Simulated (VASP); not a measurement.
# BAs: hybrid whose share of exact exchange follows its own dielectric constant

BAs, F-43m (no. 216), 2 atoms in the cell. PBE-EpsX, share of exact exchange made self-consistent with the dielectric constant; PAW potentials As, B (PBE set).

Cycles of the dielectric constant: 3.

## Input

INCAR.step1:
```
ALGO = Normal
EDIFF = 1E-8
ENCUT = 450
GGA = PE
GGA_COMPAT = F
ISIF = 2
ISMEAR = 0
KPAR = 4
LASPH = T
LCALCEPS = T
LCHARG = F
LREAL = F
LWAVE = T
NELM = 150
PREC = Accurate
SIGMA = 0.02
```

INCAR.step2, as INCAR.step1 but for:
```
- EDIFF = 1E-8
+ AEXX = 0.1118
+ EDIFF = 1E-7
+ HFRCUT = -1
+ ISTART = 1
+ LHFCALC = T
+ NKRED = 2
+ PRECFOCK = Fast
```

INCAR.step3, as INCAR.step2 but for:
```
- AEXX = 0.1118
+ AEXX = 0.1133
```

INCAR.step5, as INCAR.step3 but for:
```
- EDIFF = 1E-7
- LCALCEPS = T
- LWAVE = T
- NKRED = 2
+ EDIFF = 1E-6
+ LWAVE = F
```

KPOINTS:
```
k-points
0
Gamma
  4 4 4
```

KPOINTS_OPT:
```
path GXWKGLUWLK,UX
5
line-mode
reciprocal
 0.0000000000  0.0000000000  0.0000000000  G
 0.5000000000  0.0000000000  0.5000000000  X

 0.5000000000  0.0000000000  0.5000000000  X
 0.5000000000  0.2500000000  0.7500000000  W

 0.5000000000  0.2500000000  0.7500000000  W
 0.3750000000  0.3750000000  0.7500000000  K

 0.3750000000  0.3750000000  0.7500000000  K
 0.0000000000  0.0000000000  0.0000000000  G

 0.0000000000  0.0000000000  0.0000000000  G
 0.5000000000  0.5000000000  0.5000000000  L

 0.5000000000  0.5000000000  0.5000000000  L
 0.6250000000  0.2500000000  0.6250000000  U

 0.6250000000  0.2500000000  0.6250000000  U
 0.5000000000  0.2500000000  0.7500000000  W

 0.5000000000  0.2500000000  0.7500000000  W
 0.5000000000  0.5000000000  0.5000000000  L

 0.5000000000  0.5000000000  0.5000000000  L
 0.3750000000  0.3750000000  0.7500000000  K

 0.6250000000  0.2500000000  0.6250000000  U
 0.5000000000  0.0000000000  0.5000000000  X
```

POSCAR:
```
BAs
1.0
    0.0000000000      2.3885000000      2.3885000000
    2.3885000000      0.0000000000      2.3885000000
    2.3885000000      2.3885000000      0.0000000000
As B
1 1
Direct
    0.7500000000      0.7500000000      0.7500000000
    0.0000000000      0.0000000000      0.0000000000
```

Commands (each step's output is kept before the next begins):
```
cat potpaw_PBE.64/As/POTCAR potpaw_PBE.64/B/POTCAR > POTCAR
cp INCAR.step1 INCAR
mpirun -np 4 vasp_std > vasp.out
cp INCAR.step2 INCAR
mpirun -np 4 vasp_std > vasp.out
cp INCAR.step3 INCAR
mpirun -np 4 vasp_std > vasp.out
mpirun -np 4 vasp_std > vasp.out
cp INCAR.step5 INCAR
mpirun -np 4 vasp_std > vasp.out
```

## Result

- Gap, path and mesh (eV): 1.81
- Direct gap, path and mesh (eV): 3.97
- Share of exact exchange (from 1/ε∞): 0.113

Cycles:

| Step | Dielectric constant | Exact exchange | Gap on the mesh (eV) |
|---|---|---|---|
| 0 | 8.95 | - | 1.41 |
| 1 | 8.83 | 0.112 | 2.28 |
| 2 | 8.83 | 0.113 | 2.29 |
| 3 | 8.83 | 0.113 | 2.29 |

Limits: Unscreened exchange converges slowly with the k mesh, and this mesh is modest; the dielectric constant comes from finite fields on this mesh and isn't converged with it; the cycles sample the exchange on half the mesh in each direction and the last run on all of it, so only the last gap is the result.

VASP 6.6.1 took 251 s on 4 cores (AMD EPYC 7R43 (Zen 3)), a shared host.
